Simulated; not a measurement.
## From formation energies to a reaction energy: In3Sb2As

Computed with DFT PBE, scalar-relativistic, plane waves, PAW. All cells share a 420 eV cutoff and Γ-centred k meshes spaced at most about 0.3 Å⁻¹ (about 0.25 or finer for metals, 2π included). No spin polarisation.

Formation energies are uncorrected and refer to the elements' standard structures at the same level.

All energies are static (0 K, no zero-point motion). These runs have no spin–orbit coupling, which can matter for Sb. The reference form of As is held partly by dispersion forces, which this level lacks.

A trial structure of In3Sb2As (reached from: As/Sb ordered on a cell of InSb; relaxed: space group Pmm2 (No. 25), a = 6.002 Å, b = 8.871 Å, c = 3.066 Å) has a formation energy of 0.064 eV/atom. At its composition the lowest mixture among the elements and 9 reference phases computed alike (others may be missing) consists of these:

```
       phase  source  ΔE_f (eV/atom)
InAs (F-43m)     COD          -0.244
InSb (F-43m)     COD          -0.128
```

Q: Write the balanced decomposition and find its energy per atom, per formula unit and per mole of formula units.

A: Balancing In, Sb and As gives In3Sb2As → InAs + 2 InSb. The left side holds 6 atoms, and the products take 2/6 (InAs) and 4/6 (InSb) of them. The mixture therefore lies at 2/6 × (-0.244) + 4/6 × (-0.128) = -0.167 eV/atom. The reaction energy is -0.167 − (0.064) = -0.231 eV/atom. Times 6 atoms that is -1.386 eV per In3Sb2As, and times 96.485 it is -134 kJ per mole of In3Sb2As. Decomposition is downhill, so the trial structure is unstable against this mixture.
